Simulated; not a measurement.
## NiP in the zincblende structure

Level of theory: DFT, r²SCAN, scalar-relativistic, collinear spin; plane waves to 500 eV with PAW datasets, Γ-centred 12×12×12 mesh, 0.05 eV Gaussian smearing. The datasets are the program's generated set soft_2.

```cif
data_structure
_symmetry_space_group_name_H-M 'P 1'
_symmetry_Int_Tables_number 1
_cell_length_a 3.5337
_cell_length_b 3.5337
_cell_length_c 3.5337
_cell_angle_alpha 60.000
_cell_angle_beta 60.000
_cell_angle_gamma 60.000
_cell_volume 31.20
loop_
_atom_site_label
_atom_site_type_symbol
_atom_site_fract_x
_atom_site_fract_y
_atom_site_fract_z
_atom_site_occupancy
Ni1 Ni 0.00000 0.00000 0.00000 1
P1 P 0.25000 0.25000 0.25000 1
```

The start was a prototype's sites filled with these elements. The Crystallography Open Database lists the compound in space group Pbca, so this is a trial structure.

Magnetic state: non-magnetic, site spin moments none.

The cell above was scaled in volume, its shape and atoms being fixed by the lattice's symmetry. Energies are counted from the cell above.

```csv
V (Å³/atom),ΔE (meV/atom),P (GPa)
14.98,10.7,5.7
15.29,2.6,2.7
15.60,0.0,0.0
15.91,2.4,-2.4
16.22,9.3,-4.6
16.69,27.0,-7.4
```

**Question.** What do the points give for the equilibrium volume, the bulk modulus and its pressure derivative (third-order Birch–Murnaghan)?

**Answer.** V0 = 15.60 Å³/atom, B0 = 128 GPa, B0′ = 4.5.

B0·V0 = 127.9 GPa × 15.60 Å³ = 12.45 eV/atom sets the scale: near the minimum ΔE ≈ ½ B0 V0 x², with x = V/V0 − 1, and a pressure of 1.3 GPa squeezes the volume by about 1 %. At the ends of the curve: x = −4.0 % predicts 9.9 meV/atom and the run gives 10.7; x = +7.0 % predicts 30.6 meV/atom and the run gives 27.0. The lopsidedness is anharmonic: atoms resist being pushed together more than being pulled apart. The run is a metal.

Timing: 5 of the runs behind this (inputs of 2 atoms) needed 21 to 47 s of wall time each (median 22 s), on 2 threads of Arm Neoverse V2. Launch command: `dft run input.yaml --threads 2 --pin off --max-ram 2662MiB --backend cpu --events-out ev --progress --plain --runs-dir out`. The hosts were shared, so the times are rough. The program was a development build.
